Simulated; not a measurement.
ZrS₂ in the 3R-MoS2-type structure, relaxed with r2SCAN+rVV10: space group R3m (No. 160), trigonal; a = 3.565 Å, c = 18.518 Å in the conventional setting, 22.64 Å³ an atom. Zr has 6 S at 2.58–2.59 Å; S has 3 Zr at 2.59 Å; S has 3 Zr at 2.58 Å. One-shot G0W0@PBE in a plane-wave code on a 6×6×6 mesh (contour deformation, no spin-orbit coupling), from a PBE gap of 0.206 eV over the mesh points (the G0W0 gap is indirect on the mesh); the number N of bands summed and the screening cutoff rise together. (Calculated; spin-unpolarised; the phase may be known or hypothetical.)

```
  N  cutoff (eV)  1000/N  G0W0 gap (eV)
166          100   6.024          0.954
384          180   2.604          1.053
```

Task: Lay a straight line in 1000/N through these rows.

Result: The slope is -0.0289 eV per unit of 1000/N and the intercept 1.128 eV.

Task: Predict the gap at N = 734 (260 eV).

Result: 1.128 + (-0.0289) × 1.362 = 1.089 eV; the run gives 1.081 eV, -0.008 eV from the line.

Task: With that run's result added, what limit do the last two rows suggest?

Result: Their slope is (1.081 − 1.053)/(1.362 − 2.604) = -0.0225, which meets 1/N = 0 at 1.11 eV, against 1.128 eV from the first line. The slope flattens, so the first line overshoots; the k mesh isn't extrapolated.

Timing: 3 timed runs behind this (inputs of 3 atoms) took 3 to 4.6 min of wall time each, on one NVIDIA H100 GPU, with 2 threads of AMD EPYC 7R13 (Zen 3). The hosts were shared, so the times are rough. The program was a development build.
